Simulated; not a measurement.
**A trial form of Al2In3**

All numbers below come from DFT PBE, scalar-relativistic, plane waves, PAW. Cutoff 420 eV, Gaussian smearing, Γ-centred meshes. Cell and atoms relax first on a coarse mesh, the cell is then made exact in the group found at 0.06 to 0.08 Å, and last on a converged mesh; the steps can't lower the symmetry of their start. No spin polarisation.

The guess for Al2In3 was made by a generator: species swapped into a database cell of In2Te3 (R-3m, No. 166), with Al on the In sites and In on the Te sites. The dimensions are guesses.

```yaml
crystal:
  lattice:
    - [1.92720, 1.11267, 8.67733]
    - [-1.92720, 1.11267, 8.67733]
    - [0.00000, -2.22534, 8.67733]
  atoms:
    - { symbol: Al, position: [0.59929, 0.59929, 0.59929] }
    - { symbol: Al, position: [0.40071, 0.40071, 0.40071] }
    - { symbol: In, position: [0.21449, 0.21449, 0.21449] }
    - { symbol: In, position: [0.78551, 0.78551, 0.78551] }
    - { symbol: In, position: [0.00000, 0.00000, 0.00000] }
```

The zero of energy is the elements' standard structures at the same level; no fitted shifts are applied.

Problem. Which structure results?

Solution. The symmetry stays R-3m (No. 166). The volume per atom grows by 4.6 %, from 22.3 to 23.4 Å³. The shortest distance goes from 2.60 Å (Al–In) to 3.09 Å (Al–In). The ratio c/a of the conventional cell changes by a factor of 1.77. Conventional cell: a = 3.234 Å, c = 38.684 Å. Al has 6 In at 3.09–3.13 Å and 6 Al at 3.23 Å; In on a site of symmetry 3m is surrounded by 3 Al at 3.13 Å, 6 In at 3.23 Å and 3 In at 3.47 Å; In on a site of symmetry -3m is surrounded by 6 Al at 3.09 Å and 6 In at 3.23 Å.

```cif
data_structure
_symmetry_space_group_name_H-M 'R-3m:H'
_symmetry_Int_Tables_number 166
_cell_length_a 3.2339
_cell_length_b 3.2339
_cell_length_c 38.6840
_cell_angle_alpha 90.000
_cell_angle_beta 90.000
_cell_angle_gamma 120.000
_cell_volume 350.36
loop_
_atom_site_label
_atom_site_type_symbol
_atom_site_symmetry_multiplicity
_atom_site_Wyckoff_symbol
_atom_site_fract_x
_atom_site_fract_y
_atom_site_fract_z
_atom_site_occupancy
Al1 Al 6 c 0.66667 0.33333 0.93622 1
In1 In 6 c 0.33333 0.66667 0.87118 1
In2 In 3 a 0.00000 0.00000 0.00000 1
```

Problem. Give its energy and gap.

Solution.

* Energy over the elements: +0.16 eV/atom
* Gap on the 12×12×12 mesh of the 5-atom cell: 0 eV (a metal)

The separate elements lie lower, so it is unstable against them.

The last run used Gaussian smearing of 0.10 eV. Symmetry constrained the relaxation, so the result can be a saddle point. Another cell of the same search, in P4_2/mnm, lies 30 meV/atom lower, so this cell isn't the stable form at this level.

Run times: 3 of the runs behind this (PBE cell relaxation; inputs of 5 to 20 atoms) took 35 s to 8.5 min of wall time each, on 1 to 4 threads of Arm Neoverse V2. Launch command of the longest: `dft run input.yaml --threads 1 --pin off --max-ram 2560MiB --backend cpu --events-out ev --progress --plain --runs-dir out`. The hosts were shared, and the program was a development build.
